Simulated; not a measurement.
## Sn started in the widest void in chalcopyrite ZnSnP2, 65 atoms, charge +2

All numbers come from an electronic-structure code (PAW, plane waves, no spin–orbit coupling) at the single k point (¼, ¼, ¼) without its symmetry partners. The atoms were relaxed with PBEsol in a fixed cell; other functionals are single points on those atoms unless said otherwise. The valence top and gap of the host come from its small cell on a dense mesh, with the band extrema sought between the mesh points, lined up by the mean potential, PBEsol gap 0.80 eV, HSE06 gap 1.72 eV. The charge correction uses an assumed dielectric constant of 10.

Relaxed structure:

```yaml
crystal:
  lattice:
    - [11.24383, -0.00024, -0.00005]
    - [-0.00024, 11.24383, -0.00005]
    - [-0.00005, -0.00005, 11.28096]
  atoms:
    - { symbol: Zn, position: [0.99932, 0.99992, 0.00295] }
    - { symbol: Zn, position: [0.99955, 0.49928, 0.99851] }
    - { symbol: Zn, position: [0.49931, 0.99899, 0.00364] }
    - { symbol: Zn, position: [0.49986, 0.50021, 0.00953] }
    - { symbol: Zn, position: [0.00122, 0.24778, 0.25142] }
    - { symbol: Zn, position: [0.99874, 0.75057, 0.25210] }
    - { symbol: Zn, position: [0.50042, 0.24930, 0.24616] }
    - { symbol: Zn, position: [0.49971, 0.74929, 0.24684] }
    - { symbol: Zn, position: [0.24597, 0.00050, 0.74857] }
    - { symbol: Zn, position: [0.24125, 0.50005, 0.74939] }
    - { symbol: Zn, position: [0.75446, 0.99773, 0.74877] }
    - { symbol: Zn, position: [0.76084, 0.49923, 0.74832] }
    - { symbol: Zn, position: [0.24436, 0.24392, 0.49284] }
    - { symbol: Zn, position: [0.24859, 0.74960, 0.49808] }
    - { symbol: Zn, position: [0.75063, 0.24888, 0.49810] }
    - { symbol: Zn, position: [0.75636, 0.75616, 0.49108] }
    - { symbol: Sn, position: [0.00086, 0.00034, 0.50082] }
    - { symbol: Sn, position: [0.00111, 0.50024, 0.50067] }
    - { symbol: Sn, position: [0.50047, 0.00043, 0.49681] }
    - { symbol: Sn, position: [0.50124, 0.50030, 0.48025] }
    - { symbol: Sn, position: [0.25046, 0.00183, 0.25251] }
    - { symbol: Sn, position: [0.24698, 0.50065, 0.24787] }
    - { symbol: Sn, position: [0.75041, 0.99800, 0.25351] }
    - { symbol: Sn, position: [0.75448, 0.49962, 0.24766] }
    - { symbol: Sn, position: [0.24979, 0.24878, 0.00117] }
    - { symbol: Sn, position: [0.23688, 0.76174, 0.01019] }
    - { symbol: Sn, position: [0.76216, 0.23601, 0.01001] }
    - { symbol: Sn, position: [0.75261, 0.75126, 0.00202] }
    - { symbol: Sn, position: [0.00083, 0.25120, 0.75091] }
    - { symbol: Sn, position: [0.00116, 0.75020, 0.75104] }
    - { symbol: Sn, position: [0.50357, 0.22906, 0.75258] }
    - { symbol: Sn, position: [0.49872, 0.77242, 0.75143] }
    - { symbol: Sn, position: [0.50249, 0.50150, 0.75379] }
    - { symbol: P, position: [0.11311, 0.12390, 0.12557] }
    - { symbol: P, position: [0.10671, 0.62436, 0.12630] }
    - { symbol: P, position: [0.61432, 0.12068, 0.12760] }
    - { symbol: P, position: [0.61582, 0.62527, 0.12499] }
    - { symbol: P, position: [0.13615, 0.12653, 0.62587] }
    - { symbol: P, position: [0.13732, 0.62652, 0.62437] }
    - { symbol: P, position: [0.64244, 0.11908, 0.62159] }
    - { symbol: P, position: [0.63683, 0.63424, 0.61643] }
    - { symbol: P, position: [0.38499, 0.37461, 0.12579] }
    - { symbol: P, position: [0.38645, 0.87678, 0.12828] }
    - { symbol: P, position: [0.89236, 0.37447, 0.12618] }
    - { symbol: P, position: [0.88769, 0.87577, 0.12764] }
    - { symbol: P, position: [0.37784, 0.13889, 0.37336] }
    - { symbol: P, position: [0.37150, 0.63989, 0.36953] }
    - { symbol: P, position: [0.87602, 0.13605, 0.37584] }
    - { symbol: P, position: [0.87666, 0.63555, 0.37520] }
    - { symbol: P, position: [0.12381, 0.36398, 0.37364] }
    - { symbol: P, position: [0.12423, 0.86359, 0.37452] }
    - { symbol: P, position: [0.62887, 0.35932, 0.36786] }
    - { symbol: P, position: [0.62267, 0.86041, 0.37327] }
    - { symbol: P, position: [0.37036, 0.10523, 0.87829] }
    - { symbol: P, position: [0.36562, 0.62829, 0.88158] }
    - { symbol: P, position: [0.87957, 0.10861, 0.87284] }
    - { symbol: P, position: [0.87511, 0.61391, 0.87553] }
    - { symbol: P, position: [0.36403, 0.36569, 0.61796] }
    - { symbol: P, position: [0.35774, 0.87985, 0.61943] }
    - { symbol: P, position: [0.86352, 0.37243, 0.62207] }
    - { symbol: P, position: [0.86469, 0.87288, 0.62414] }
    - { symbol: P, position: [0.12577, 0.38639, 0.87695] }
    - { symbol: P, position: [0.12086, 0.89166, 0.87508] }
    - { symbol: P, position: [0.63389, 0.37182, 0.88389] }
    - { symbol: P, position: [0.63090, 0.89363, 0.88052] }
```

Chemical potentials μ are those of reference phases of the elements at zero temperature by the same functional (the usual solids, diamond for C, grey Sn, and the molecules H2, N2, O2, F2, Cl2, Br2 and S8).

| functional | E(defect) − E(host) − Σ nμ + q·E_VBM (eV) | monopole (eV) | alignment (eV) | formation energy at E_F = VBM (eV) | moment (μB) | wall time, shared host |
| --- | --- | --- | --- | --- | --- | --- |
| PBEsol | 2.00 | 0.73 | 0.22 | 2.95 | 0 (no spin) | 8 s on NVIDIA GB200 (relaxation) |

(1) Estimate the formation energy and moment that HSE06 gives on these atoms.

HSE06 one-electron levels near the gap (the ten most localised at most), from the host's valence top, not corrected for the charge's images:

| level (eV) | spin | filling | atoms sharing it | element of the atom with most weight |
| --- | --- | --- | --- | --- |
| -0.16 | both | 2.00 | 49.3 | spread |
| -0.13 | both | 2.00 | 51.2 | spread |
| 0.24 | both | 2.00 | 17.5 | Sn |
| 2.00 | both | 0.00 | 27.3 | spread |

All elements are taken at their own reference at once; growth conditions shift these energies, within the limits that competing phases set.

One k point and a cell of this size can leave errors of several tenths of an eV in such numbers.

Results:

(1) 3.16 eV at E_F = VBM (2.18 eV before the monopole term 0.73 eV and the alignment 0.25 eV), moment 0 (no spin).
